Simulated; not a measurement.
Computed with DFT PBE, scalar-relativistic, plane waves, PAW. Cutoff 420 eV, Γ-centred meshes of about 0.25 Å⁻¹ or finer for metals and 0.3 Å⁻¹ for insulators (2π included), Gaussian smearing. These runs have no spin polarisation.

Temperature and zero-point effects are left out.

Two relaxed structures of ScTi₃N₃:

A.

```xyz
7
Lattice="4.3519 0.0000 0.0000 0.0000 4.3519 0.0000 0.0000 0.0000 4.1898" Properties=species:S:1:pos:R:3 pbc="T T T"
Sc    0.0000    0.0000    0.0000
Ti    2.1760    2.1760    0.0000
Ti    0.0000    2.1760    2.0949
Ti    2.1760    0.0000    2.0949
N     0.0000    2.1760    0.0000
N     2.1760    0.0000    0.0000
N     2.1760    2.1760    2.0949
```

B.

```xyz
7
Lattice="3.0129 0.0000 0.0000 0.0000 3.0129 0.0000 0.0000 0.0000 8.7881" Properties=species:S:1:pos:R:3 pbc="T T T"
Sc    0.0000    0.0000    4.3940
Ti    0.0000    0.0000    0.0000
Ti    1.5064    1.5064    2.0094
Ti    1.5064    1.5064    6.7787
N     1.5064    1.5064    0.0000
N     0.0000    0.0000    2.1955
N     0.0000    0.0000    6.5925
```

Question: Which form is favoured at zero pressure, and by what margin per atom?

Answer: B is lower, by 39 meV/atom. A has space group P4/mmm (No. 123), 11.3 Å³/atom and no gap on its mesh; B has space group P4/mmm (No. 123), 11.4 Å³/atom and no gap. Counting N atoms around Sc and Ti (those within 1.25 times the shortest such distance or 1.15 times the sum of covalent radii, 1.27 where that leaves under three; a slash parts the counts of unlike sites), A has Sc 4, Ti 4/6 and B has Sc 2, Ti 5/6. In A, Sc is surrounded by 4 N at 2.18 Å and 12 Ti at 3.02–3.08 Å; Ti on a site of symmetry 4/mmm has 6 N at 2.09–2.18 Å, 8 Ti at 3.02 Å and 4 Sc at 3.08 Å; N on a site of symmetry mmm is surrounded by 4 Ti at 2.09–2.18 Å and 2 Sc at 2.18 Å; 2 more sites not described. In B, Sc has 2 N at 2.20 Å, 4 Sc at 3.01 Å and 8 Ti at 3.20 Å; Ti on a site of symmetry 4/mmm has 6 N at 2.13–2.20 Å and 12 Ti at 2.93–3.01 Å; around N on a site of symmetry 4/mmm lie 2 Ti at 2.01 Å and 4 Ti at 2.13 Å; 2 more sites not described. Both come from trial cells of a structure search, whose lowest cell (P4/mmm, 11.4 Å³/atom) lies 22 meV/atom below the lower of the two.

Trial moments fell under 0.15 μB along the way in P4/mmm; another start might hold them. With atoms moved at random, B came back. A had no clear such test and can be a saddle point. Some candidate types were left out of the draw beforehand, so a known form may be missing.

Timing: 5 of the runs behind this (PBE cell relaxation; inputs of 7 atoms) took 34 s to 2.3 min of wall time each (median 92 s), on one thread of Arm Neoverse V1. Launch command: `dft run input.yaml --threads 1 --pin off --max-ram 2560MiB --backend cpu --events-out ev --progress --plain --runs-dir out`. The hosts were shared with other jobs. The program was a development build.
